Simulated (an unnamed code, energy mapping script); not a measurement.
# CsCrBr3 in a distorted perovskite structure: exchange couplings from total energies (octahedra turned by 9°)

How strongly do the moments of CsCrBr3 in a distorted perovskite structure couple under PBEsol+U (3.32 eV)? The plan is to run several orders and fit a Heisenberg model.

Main program and level: unnamed code; PBEsol with U = 3.32 eV on Cr d, ortho-atomic projectors; plane waves, U on orthogonalised atomic orbitals unless named otherwise, collinear spin, no spin–orbit coupling.

### Step 1. The starting structure

It takes space group P4/mbm (No. 127, tetragonal). The conventional cell has a = 7.389 Å, b = 7.389 Å, c = 5.290 Å, α = 90.00°, β = 90.00°, γ = 90.00°. Nearest to Cs lie 12 Br at 3.44 to 4.02 Å. Nearest to Cr lie 6 Br at 2.64 Å. Nearest to Br lie 2 Cr at 2.64 Å and 4 Cs at 3.69 Å. Nearest to Br lie 2 Cr at 2.64 Å and 4 Cs at 3.44 to 4.02 Å. perovskite prototype, lattice guessed from radii. Farther neighbours and most contacts between anions are not listed.

This cell was built for the study (perovskite prototype, lattice guessed from radii), not taken from an experiment; the compound need not form in this structure.

The parent cell was relaxed beforehand in the unnamed code under PBEsol with U = 3.15 eV on Cr d, ortho-atomic projectors, from parallel moments.

This cell differs from the relaxed one by: octahedra turned by 9°. The bonds from the magnetic cation to the anions keep their length, so the cell shrinks in the plane.

A Hubbard U penalises fractional filling of the shell. It raises the cost of virtual hops to the neighbours, so couplings that rest on such hops usually weaken.

### Step 2. Seed run in the crystal's own cell

A corrected shell can settle in several orbital fillings. One parallel run, with an occupation width a fifth wider than the orders use, therefore is to supply the occupation matrices. All orders start from them.

Contents of input.yaml:

```yaml
crystal:
  lattice:
    - [5.2244789527, 5.2244789527, 0.0]
    - [-5.2244789527, 5.2244789527, 0.0]
    - [0.0, 0.0, 5.28960274]
  atoms:
    - { symbol: Cs, position: [0.0, 0.5, 0.5] }
    - { symbol: Cs, position: [0.5, 0.0, 0.5] }
    - { symbol: Cr, position: [0.0, 0.0, 0.0], spin: 3.0 }
    - { symbol: Cr, position: [0.5, 0.5, 0.0], spin: 3.0 }
    - { symbol: Br, position: [0.0, 0.0, 0.5] }
    - { symbol: Br, position: [0.5, 0.5, 0.5] }
    - { symbol: Br, position: [0.28959611, 0.21040389, 0.0] }
    - { symbol: Br, position: [0.71040389, 0.78959611, 0.0] }
    - { symbol: Br, position: [0.21040389, 0.71040389, 0.0] }
    - { symbol: Br, position: [0.78959611, 0.28959611, 0.0] }
magnetization:
  spin_polarized: true
kpoints:
  mp_grid: { grid: [5, 5, 7] }
hamiltonian:
  xc: pbesol
  hubbard:
    sites: [{ species: Cr, l: d, u_eff: 3.32 }]
    projectors: ortho-atomic
scf:
  occupations: { method: fermi_dirac, width: 0.06 }
output:
  eigenvalues: true
```

Run with:

```
dft run input.yaml --threads 4 --pin off --max-ram 8192MiB --backend cpu --events-out ev --progress --plain --runs-dir out
```

Numbers of over 12 decimals in the logs are rounded to 6 here.

Output:

```text
Engine: dft, aarch64-unknown-linux-gnu
Pseudopotentials: kind: paw
Pseudopotential: Cs, paw, valence charge 9, recommended cutoff 420 eV (normal), Cs.paw
Pseudopotential: Cr, paw, valence charge 14, recommended cutoff 420 eV (normal), Cr.paw
Pseudopotential: Br, paw, valence charge 7, recommended cutoff 420 eV (normal), Br.paw
Functional definition: PBEsol
  exchange = pbesol_x
  correlation = pbesol_c
Crystal: 10 atoms, lattice volume = 288.761 Å³
Basis set: ecut = 420 eV, 5625 PW (Γ)
Bands: 57, of which v1, the nominal top of the filled ones, is band 44 counted from 1 (43 counted from 0)
Symmetry: 16 space group operations
Space group: P4/mbm (ITA 127), of the structure as read, at distance tolerance 6.6e-5 Å
Magnetic group: BNS 127.387 (UNI 1047), of the structure as read, at distance tolerance 6.6e-5 Å
k-points: 24 of 175
Non-local potential: Cs, projectors of the file, l = 0: 3, l = 1: 2, l = 2: 2, l = 3: 2
Non-local potential: Cr, projectors of the file, l = 0: 3, l = 1: 2, l = 2: 3, l = 3: 1
Non-local potential: Br, projectors of the file, l = 0: 2, l = 1: 2, l = 2: 2
PAW form: soft (Blöchl's): semilocal exchange-correlation on the pseudo side does not see the compensation charge
PAW frozen core: Cs, regenerated for the run's functional, and the local potential with it (the file was generated under x = pbe(κ = 0.804, μ = 0.219515), c = pbe(β = 0.066725))
PAW frozen core: Cr, regenerated for the run's functional, and the local potential with it (the file was generated under x = pbe(κ = 0.804, μ = 0.219515), c = pbe(β = 0.066725))
PAW frozen core: Br, regenerated for the run's functional, and the local potential with it (the file was generated under x = pbe(κ = 0.804, μ = 0.219515), c = pbe(β = 0.066725))
PAW one-centre angular grid: Cs, 194 points (default); XC on 64 Gauss nodes
PAW one-centre angular grid: Cr, 590 points (default); XC on 64 Gauss nodes
PAW one-centre angular grid: Br, 110 points (default); XC on 64 Gauss nodes
Initial density: superposition of atomic densities (chi_scale 0.1, normalization cell, long waves kept (reshape's long-wave potential 0.00 eV rms))
Starting moments: Σ|m| = 6 μB on 2 of 10 sites
Initial wavefunctions: pseudopotential atomic-orbital guess
Functional: x = pbesol(κ = 0.804, μ = 0.123457), c = pbesol(β = 0.046)
SCF iter   1: F=—  HF=-34297.216904 eV  |F-HF|=—  |Δ(HF+E_count)|=         —  Δρ=3.69e-2 (↑3.69e-2 ↓1.99e-2)  dr2=5.76e0  dr2_m=1.55e0  M=8.000 μB ∫|m|=8.718 μB  β_m=1.00  ethr=3.10e-3  ⟨swp⟩=10.6  Hψ=13181  notcnv=0  defer=11
preconditioner: auto → Kerker (q_TF=auto, 2.238 Å⁻¹)  [metal: Δε(μ)=0.034 eV  Ē_g=9.473 eV  σ=0.060 eV  W_gap=0.14  n_scr=46 (ndim 8)  ℏωp=18.0 eV  f_vac=0.000  D(μ)=2.00/eV (n_scr^D=4)]
[...]
spin=Collinear: Kerker preconditioning applied to the charge; magnetization (m = ρ↑ − ρ↓) channel mixes plain (no charge-response kernel on spin).
[...]
an SCF along what the orbitals of the run's state read of its open shells (or to have them read: on a GPU, or by another smearing), with 8 of the crystal's symmetry operations given up (36 k-points in place of 24), reached no lower state that the run goes on to. This is no proof of a minimum
[...]
spin=Collinear: Kerker preconditioning applied to the charge; magnetization (m = ρ↑ − ρ↓) channel mixes plain (no charge-response kernel on spin).
[...]
an SCF along what the orbitals of the run's state read of its open shells (or to have them read: on a GPU, or by another smearing), with 8 of the crystal's symmetry operations given up (36 k-points in place of 24), reached no lower state that the run goes on to. This is no proof of a minimum
SCF converged after 16 iterations
an eigenvalue changed by more than its tolerance at an iteration that met the thresholds in force, so the SCF went on 1 time: the last check found none over its tolerance
Magnetization: 8.0000 μB (48.0000 up, 40.0000 down)
Absolute magnetization: 8.9215 μB (∫|ρ↑−ρ↓|, with the PAW one-centre terms)
Spin contamination: 0.2695 ħ² per cell (⟨S²⟩ above its minimum at these occupations)
Per-site moments (μB) at R_I (Å): [(0.00223981, 1.418687), (0.00223981, 1.418687), (3.735754, 1.090981), (3.735754, 1.090981), (-0.057728, 1.090981), (-0.057728, 1.090981), (-0.062610, 1.090981), (-0.062610, 1.090981), (-0.062610, 1.090981), (-0.062610, 1.090981)]
Free energy (F): -34296.940420 eV
Harris-Foulkes:  -34296.940420 eV  (|F-HF|=5.53e-10)
Internal energy: -34296.918612 eV  (E = F + TS)
E sigma→0 (E₀):  -34296.929516 eV
Entropy (-TS):   -0.021808 eV (-2.181 meV/atom)
Fermi energy:    5.575408 eV
--- Per-component energies (eV) ---
  E_band       = -752.893801
  E_kinetic    = 1773.827800
  E_local      = -6463.175266  (includes V_loc(G=0)·N_el)
  E_nonlocal   = 662.052327
  E_hartree    = 2560.420130
  E_xc         = -2190.573600
  E_vxc        = -1228.792664  (∫ρ·V_xc dr)
  E_hubbard    = 2.399449  (on-site DFT+U / exact-exchange correction)
  E_vhub       = -10.934328  (the Hubbard potential's part of the band-sum identity)
  E_paw        = -25529.953262  (= ΣΔE_a)
  E_vpaw       = -606.711360  (= ΣTr[D̂ρ^β])
  E_aug_tail   = 0.000704  (compensation charges beyond the density's cutoff)
  E_ewald      = -5113.078837
  E_core_change = 1.161941  (= ΣΔE_core)
  E_smearing   = -0.021808  (= −TS)
  E_closure    = -0.000000  (closes the sum)
  Σ components = -34296.940420   (vs F -34296.940420, Δ=0.00e0)
--- Band table (eV; the first three rows and the last of 48) ---
  k-point 0 ↑: bands = [... 40 lower, 3.9613, 4.1182, 4.1182, 4.1221, 4.1936, 4.1936, 4.5321, 4.5809, ... 9 higher]
  k-point 1 ↑: bands = [... 40 lower, 3.9205, 3.9938, 4.0993, 4.0993, 4.2604, 4.2604, 4.5905, 4.9480, ... 9 higher]
  k-point 2 ↑: bands = [... 40 lower, 3.9796, 4.0597, 4.2041, 4.2041, 4.3454, 4.3454, 4.6181, 5.3396, ... 9 higher]
  k-point 23 ↓: bands = [... 40 lower, 9.2931, 9.4001, 9.9198, 9.9510, 9.9650, 9.9892, 10.1139, 10.1810, ... 9 higher]
Occupation matrices written to <dir>
```

Elapsed: 3 min, on 4 threads of Arm Neoverse V1, shared host; peak memory 3.1 GiB.

Read from the output:

```yaml
final_state: ferromagnetic
electrons_in_the_corrected_shells: 4.739, 4.739 e
largest_moment: 3.736 μB
```

### Step 3. Parallel start in cell A (10 atoms)

The parallel order is the zero of energy for this cell and mesh.

This run holds the same structure in another cell (a 7.389 → 5.290 Å, c 5.290 → 7.389 Å).

Contents of input.yaml:

```yaml
crystal:
  lattice:
    - [0.0, 0.0, 5.28960274]
    - [5.2244789527, 5.2244789527, 0.0]
    - [-5.2244789527, 5.2244789527, 0.0]
  atoms:
    - { symbol: Cs, position: [0.5, 0.0, 0.5] }
    - { symbol: Cs, position: [0.5, 0.5, 0.0] }
    - { symbol: Cr, position: [0.0, 0.0, 0.0], spin: 3.0 }
    - { symbol: Cr, position: [0.0, 0.5, 0.5], spin: 3.0 }
    - { symbol: Br, position: [0.5, 0.0, 0.0] }
    - { symbol: Br, position: [0.5, 0.5, 0.5] }
    - { symbol: Br, position: [0.0, 0.28959611, 0.21040389] }
    - { symbol: Br, position: [0.0, 0.71040389, 0.78959611] }
    - { symbol: Br, position: [0.0, 0.21040389, 0.71040389] }
    - { symbol: Br, position: [0.0, 0.78959611, 0.28959611] }
magnetization:
  spin_polarized: true
kpoints:
  mp_grid: { grid: [7, 5, 5] }
hamiltonian:
  xc: pbesol
  hubbard:
    sites:
      - { species: Cr, l: d, u_eff: 3.32 }
      - { site: 2, l: d, u_eff: 3.32, starting_ns: [{ spin: up, occupation_matrix: cr3_major }, { spin: down, occupation_matrix: cr3_minor }] }
      - { site: 3, l: d, u_eff: 3.32, starting_ns: [{ spin: up, occupation_matrix: cr4_major }, { spin: down, occupation_matrix: cr4_minor }] }
    projectors: ortho-atomic
    occupation_matrices:
      cr3_major:
        matrix:
          - [0.715, 0.0, 0.0, 0.0, 0.0]
          - [0.0, 0.995, 0.0, 0.0, 0.0]
          - [0.0, 0.0, 0.995, 0.0, 0.0]
          - [0.0, 0.0, 0.0, 0.745, 0.087]
          - [0.0, 0.0, 0.0, 0.087, 0.964]
      cr3_minor:
        matrix:
          - [0.109, 0.0, 0.0, 0.0, 0.0]
          - [0.0, 0.036, 0.0, 0.0, 0.0]
          - [0.0, 0.0, 0.036, 0.0, 0.0]
          - [0.0, 0.0, 0.0, 0.104, -0.019]
          - [0.0, 0.0, 0.0, -0.019, 0.041]
      cr4_major:
        matrix:
          - [0.715, 0.0, 0.0, 0.0, 0.0]
          - [0.0, 0.995, 0.0, 0.0, 0.0]
          - [0.0, 0.0, 0.995, 0.0, 0.0]
          - [0.0, 0.0, 0.0, 0.745, -0.087]
          - [0.0, 0.0, 0.0, -0.087, 0.964]
      cr4_minor:
        matrix:
          - [0.109, 0.0, 0.0, 0.0, 0.0]
          - [0.0, 0.036, 0.0, 0.0, 0.0]
          - [0.0, 0.0, 0.036, 0.0, 0.0]
          - [0.0, 0.0, 0.0, 0.104, 0.019]
          - [0.0, 0.0, 0.0, 0.019, 0.041]
scf:
  occupations: { method: fermi_dirac, width: 0.05 }
output:
  eigenvalues: true
```

Output:

```text
[...]
Crystal: 10 atoms, lattice volume = 288.761 Å³
Basis set: ecut = 420 eV, 5625 PW (Γ)
Bands: 57, of which v1, the nominal top of the filled ones, is band 44 counted from 1 (43 counted from 0)
Symmetry: 16 space group operations
[...]
k-points: 24 of 175
[...]
Starting moments: Σ|m| = 6 μB on 2 of 10 sites
[...]
SCF iter   1: F=—  HF=-34297.819435 eV  |F-HF|=—  |Δ(HF+E_count)|=         —  Δρ=3.52e-2 (↑3.52e-2 ↓2.07e-2)  dr2=5.21e0  dr2_m=1.53e0  M=8.000 μB ∫|m|=8.704 μB  β_m=1.00  ethr=3.10e-3  ⟨swp⟩=10.8  Hψ=13222  notcnv=0  defer=8
[...]
SCF iter  11: F=—  HF=-34296.935772 eV  |F-HF|=—  |Δ(HF+E_count)|=   9.46e-4  Δρ=6.87e-5 (↑6.87e-5 ↓4.66e-5)  dr2=2.39e-5  dr2_m=1.72e-6  M=8.000 μB ∫|m|=8.933 μB  β_m=0.30  ethr=5.81e-8  ⟨swp⟩=2.2  Hψ=3738  notcnv=0  defer=212
[...]
spin-set hold released at iteration 11 (settled: charge residual and site-moment steps within their bounds): the magnetisation degrees of freedom join the quasi-Newton model from the next iteration; the mixer history was flushed
SCF iter  12: F=—  HF=-34296.936389 eV  |F-HF|=—  |Δ(HF+E_count)|=   6.17e-4  Δρ=7.38e-5 (↑7.38e-5 ↓3.62e-5)  dr2=1.92e-5  dr2_m=3.17e-6  M=8.000 μB ∫|m|=8.934 μB  β_m=0.65  ethr=2.72e-8  ⟨swp⟩=2.0  Hψ=4016  notcnv=0  defer=213
[...]
SCF iter  17: F=-34296.937008 eV  HF=-34296.937008 eV  |F-HF|=7.44e-9  |Δ(HF+E_count)|=   7.07e-8  Δρ=9.65e-7 (↑9.65e-7 ↓5.71e-7)  dr2=1.95e-8  dr2_m=3.11e-10  M=8.000 μB ∫|m|=8.935 μB  ethr=1.14e-10  ⟨swp⟩=13.3  Hψ=10255  notcnv=0
SCF 1 converged in 17 iterations: F = -34296.937008 eV  dr2 = 1.95e-8
[...]
SCF converged after 17 iterations
Magnetization: 8.0000 μB (48.0000 up, 40.0000 down)
Absolute magnetization: 8.9215 μB (∫|ρ↑−ρ↓|, with the PAW one-centre terms)
[...]
Per-site moments (μB) at R_I (Å): [(0.00224453, 1.418687), (0.00224453, 1.418687), (3.735763, 1.090981), (3.735763, 1.090981), (-0.057802, 1.090981), (-0.057802, 1.090981), (-0.062551, 1.090981), (-0.062551, 1.090981), (-0.062551, 1.090981), (-0.062551, 1.090981)]
Free energy (F): -34296.937008 eV
[...]
Internal energy: -34296.921063 eV  (E = F + TS)
E sigma→0 (E₀):  -34296.929035 eV
Entropy (-TS):   -0.015944 eV (-1.594 meV/atom)
Fermi energy:    5.574431 eV
[...]
--- Specified on-site occupations, and those of the state reported ---
  electrons in the specified blocks: 9.4800 specified, 9.4780 found
  site 3 (l=d) ↑: largest change of an orbital's occupation 0.0011; electrons 4.4140 specified, 4.4129 found; spectral distance 0.0013
[...]
site 3 (l=d) ↓: largest change of an orbital's occupation 0.0004; electrons 0.3260 specified, 0.3261 found; spectral distance 0.0006
[...]
--- Band table (eV; the first three rows and the last of 48) ---
  k-point 0 ↑: bands = [... 40 lower, 3.9615, 4.1183, 4.1183, 4.1221, 4.1934, 4.1934, 4.5349, 4.5781, ... 9 higher]
  k-point 1 ↑: bands = [... 40 lower, 3.8617, 3.9827, 4.0856, 4.1437, 4.1939, 4.2040, 4.5819, 4.6864, ... 9 higher]
  k-point 2 ↑: bands = [... 40 lower, 3.8811, 4.0061, 4.0099, 4.0886, 4.1979, 4.2057, 4.6288, 4.6645, ... 9 higher]
  k-point 23 ↓: bands = [... 40 lower, 9.2940, 9.4010, 9.9209, 9.9506, 9.9646, 9.9904, 10.1134, 10.1805, ... 9 higher]
Occupation matrices written to <dir>
```

Wall time 27 s (4 threads); peak memory 1.2 GiB; 1.7 min of CPU time.

Spin moment in the sphere by atom:

| atom | spin moment in the sphere (μB) |
| --- | --- |
| Cs1 | 0.00 |
| Cs2 | 0.00 |
| Cr3 | 3.74 |
| Cr4 | 3.74 |
| Br5 | -0.06 |
| Br6 | -0.06 |
| Br7 | -0.06 |
| Br8 | -0.06 |
| Br9 | -0.06 |
| Br10 | -0.06 |

The run ends ferromagnetic.

(Continued in part 2 of 2.)

[Logs and program files are shortened in this print: banners, set-up blocks, solver, clock and traceback lines can be left out without a mark of their own.]

[Logs are printed without paths, hosts, clocks, repeated set-up lines and the standing remarks that a program may print on its own settings, such as how far it seeks lower states.]

[Hosts, paths, dates, database ids (printed as entryN), source tags and the programs' standing remarks are cut or masked in the printed files.]

[Where a cell is said to come from a database of computed structures, the database is the Materials Project.]
